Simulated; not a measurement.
Theory: DFT PBE, scalar-relativistic, plane waves, PAW. All cells share a 420 eV cutoff and Γ-centred k meshes spaced at most about 0.3 Å⁻¹ (about 0.25 or finer for metals, 2π included). No spin polarisation.

Each guess is relaxed in cell and atoms at zero pressure, on a coarse mesh first where it starts far from rest and then on a converged one. The steps can't lower the symmetry of the start, but it can rise. Energies are static (0 K, no zero-point motion).

Two unrelaxed guesses for ScAl₄As:

A.

```
CELL_PARAMETERS angstrom
0.00000 3.79253 3.79253
3.79253 0.00000 3.79253
3.79253 3.79253 0.00000
ATOMIC_POSITIONS crystal
Sc 0.50000 0.50000 0.50000
Al 0.09721 0.09721 0.09721
Al 0.09721 0.09721 0.70838
Al 0.09721 0.70838 0.09721
Al 0.70838 0.09721 0.09721
As 0.25000 0.25000 0.25000
```

B.

```
CELL_PARAMETERS angstrom
4.16160 0.00000 0.00000
0.00000 4.16160 0.00000
0.00000 0.00000 6.05961
ATOMIC_POSITIONS crystal
Sc 0.50000 0.50000 0.50000
Al 0.00000 0.00000 0.50000
Al 0.00000 0.00000 0.75534
Al 0.00000 0.00000 0.24466
Al 0.50000 0.50000 0.00000
As 0.00000 0.00000 0.00000
```

Question: Do they relax into the same structure? If not, which is lower?

Answer: No. B ends lower, by 255 meV/atom. A: F-43m at 18.2 Å³/atom → F-43m at 31.0 Å³/atom; B: P4/mmm at 17.5 Å³/atom → P4/mmm at 23.5 Å³/atom. Counting Al or Sc atoms around As (for each partner element, those within 1.25 times its shortest distance or 1.15 times the sum of covalent radii, where it is the nearest in units of that sum or under 1.3), the end of A has As 4 and the end of B has As 6. End of A. Conventional cell: a = 9.060 Å. Sc has 12 Al at 3.85 Å and 4 As at 3.92 Å; around Al lie 1 As at 2.36 Å, 3 Al at 2.55 Å, 3 Sc at 3.85 Å and 3 Al at 3.86 Å; around As lie 4 Al at 2.36 Å and 4 Sc at 3.92 Å. End of B. Conventional cell: a = 3.752 Å, c = 10.032 Å. Sc is surrounded by 4 Al at 2.65 Å; Al on a site of symmetry 4/mmm has 2 Al at 2.47 Å and 4 Sc at 2.65 Å; As is surrounded by 6 Al at 2.54–2.65 Å; 2 more sites not described.

Ends held by symmetry can be saddle points. Neither end is the lowest form computed: that has space group P6/mmm (No. 191) and lies 0.49 eV/atom below the better end. Even the lowest of the cells shown lies +0.37 eV/atom against the elements. Some structure types and database cells were kept out of the candidates from the start, so a known form may be missing.
